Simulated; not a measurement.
## Calculated with an electronic-structure code: In$_{2}$O$_{3}$, settings compared

Launch command:

```bash
dft run input.yaml --threads 1 --pin off --max-ram 2560MiB --backend cpu --events-out ev --progress --plain --runs-dir out
```

Input:

```yaml
crystal:
  lattice:
    - [5.124844, 0.0, 0.0]
    - [0.0, 5.124844, 0.0]
    - [0.0, 0.0, 5.124844]
  atoms:
    - { symbol: In, position: [0.5, 0.5, 0.5] }
    - { symbol: In, position: [0.5, 0.0, 0.0] }
    - { symbol: In, position: [0.0, 0.0, 0.5] }
    - { symbol: In, position: [0.0, 0.5, 0.0] }
    - { symbol: O, position: [0.25, 0.75, 0.75] }
    - { symbol: O, position: [0.25, 0.75, 0.25] }
    - { symbol: O, position: [0.75, 0.25, 0.75] }
    - { symbol: O, position: [0.25, 0.25, 0.75] }
    - { symbol: O, position: [0.75, 0.25, 0.25] }
    - { symbol: O, position: [0.75, 0.75, 0.25] }
  symmetry: { tolerance: 0.0003 }
kpoints:
  mp_grid: { grid: [4, 4, 4], shift: [0, 0, 0] }
magnetization:
  spin_polarized: false
scf:
  occupations: { method: fermi_dirac, width: 0.0242 }
hamiltonian:
  pseudopotentials: { kind: paw }
  xc: r2scan
basis:
  ecutwfc: 500
output:
  forces: true
  stress: true
  eigenvalues: true
```

Origin of the cell: a known structure type with other elements, at an estimated volume, so it need not be a known compound.

Output of this run (shortened):

```
SCF iter   1: F=—  HF=-25856.888106 eV  Δρ=1.19e-2  dr2=1.90e-1  dr2_τ=3.27e-1  defer=4
SCF iter   2: F=—  HF=-25857.088898 eV  Δρ=1.20e-2  dr2=1.66e-1  dr2_τ=1.58e-2  defer=33
SCF iter   3: F=—  HF=-25857.041590 eV  Δρ=2.18e-3  dr2=5.35e-3  dr2_τ=5.07e-4  defer=33
SCF iter   4: F=—  HF=-25857.041403 eV  Δρ=7.80e-4  dr2=4.49e-4  dr2_τ=4.65e-5  defer=13
SCF iter   5: F=—  HF=-25857.041490 eV  Δρ=1.42e-4  dr2=3.96e-5  dr2_τ=1.01e-6  defer=13
SCF iter   6: F=—  HF=-25857.041500 eV  Δρ=3.15e-5  dr2=1.35e-6  dr2_τ=5.77e-8  defer=13
SCF iter   7: F=-25857.041500 eV  HF=-25857.041500 eV  Δρ=6.45e-6  dr2=6.29e-8  dr2_τ=2.29e-9
SCF 1 converged in 7 iterations: F = -25857.041500 eV  dr2 = 6.29e-8
SCF converged after 7 iterations
Free energy (F): -25857.041500 eV
Harris-Foulkes:  -25857.041500 eV  (|F-HF|=2.12e-8)
Internal energy: -25857.038960 eV  (E = F + TS)
E sigma→0 (E₀):  -25857.040230 eV
Entropy (-TS):   -0.002539 eV (-0.254 meV/atom)
Fermi energy:    9.299306 eV
--- Per-component energies (eV) ---
  E_band       = -69.721970
  E_kinetic    = 2035.824616
  E_local      = -6184.740011  (includes V_loc(G=0)·N_el)
  E_nonlocal   = 1772.773501
  E_hartree    = 2397.217710
  E_xc         = -1236.134294
  E_vxc        = -1048.891485  (∫ρ·V_xc dr)
  E_paw        = -17720.768879  (= ΣΔE_a)
  E_vpaw       = -1507.413178  (= ΣTr[D̂ρ^β])
  E_aug_tail   = 0.006208  (compensation charges beyond the density's cutoff)
  E_vtau       = 68.270243  (kinetic-family band-sum trace: ∫τ·v_τ [+ j·A + Jᵃ·Aᵃ] dr)
  E_ewald      = -6924.888349
  E_core_change = 3.670538  (= ΣΔE_core)
  E_smearing   = -0.002539  (= −TS)
  Σ components = -25857.041500   (vs F -25857.041500, Δ=0.00e0)
--- Forces (eV/Å), atoms counted from 1 ---
  atom   1  In     0.000000     0.000000     0.000000
[… 4 lines left out …]
  atom   6  O      0.000000     0.000000    -0.000000
  atom   7  O     -0.000000     0.000000     0.000000
  atom   8  O     -0.000000     0.000000     0.000000
  atom   9  O      0.000000     0.000000     0.000000
  atom  10  O      0.000000    -0.000000     0.000000
  max |Σ_I F_I| component: 1.54e-19 eV/Å
--- Stress (GPa, compression-positive) ---
       -0.011983       0.000000       0.000000
       -0.000000      -0.011983       0.000000
        0.000000       0.000000      -0.011983
  P = ⅓ Tr σ = -0.0120 GPa (-0.120 kbar)
```

The same input was run again with these changes:

1. `basis.ecutwfc` 500 → "400 eV"; `hamiltonian.xc` r2scan → pbesol
2. `accuracy` default → low
3. `crystal.symmetry` { tolerance: 0.0003 } → { detect: false }
4. `hamiltonian.hubbard` default → { sites: [{ species: In, l: p, u_eff: 20.0 }] }; `scf.max_iter` default → 75

```
 run        end  SCF iterations  P (GPa)  max force component (eV/Å)  moment (μB)  ΔE(σ→0) (meV/atom)
base  converged               7    -0.01                       0.000            –                   0
   1  converged               7     0.31                       0.000            –                   –
   2  converged               7    -0.01                       0.000            –                0.04
   3  converged               8    -0.01                       0.000            –                0.00
   4  converged               8    13.15                       0.000            –                   –
```

Energies are compared only where functional, datasets, charge and starting cell are the same.

Not properties of the system: run 4 (an enormous U).

Caveats of the base run: no spin, though holes on the anions or broken bonds may carry moments; the k mesh is coarse if the cell is a metal.

Run 1: the cutoff lies below the datasets' advice.

The base run ran for 4.8 s on 1 thread of AMD EPYC 9R45 96-Core Processor (Zen 5), on a shared host, peak memory 0.72 GiB, from the program's own first density.
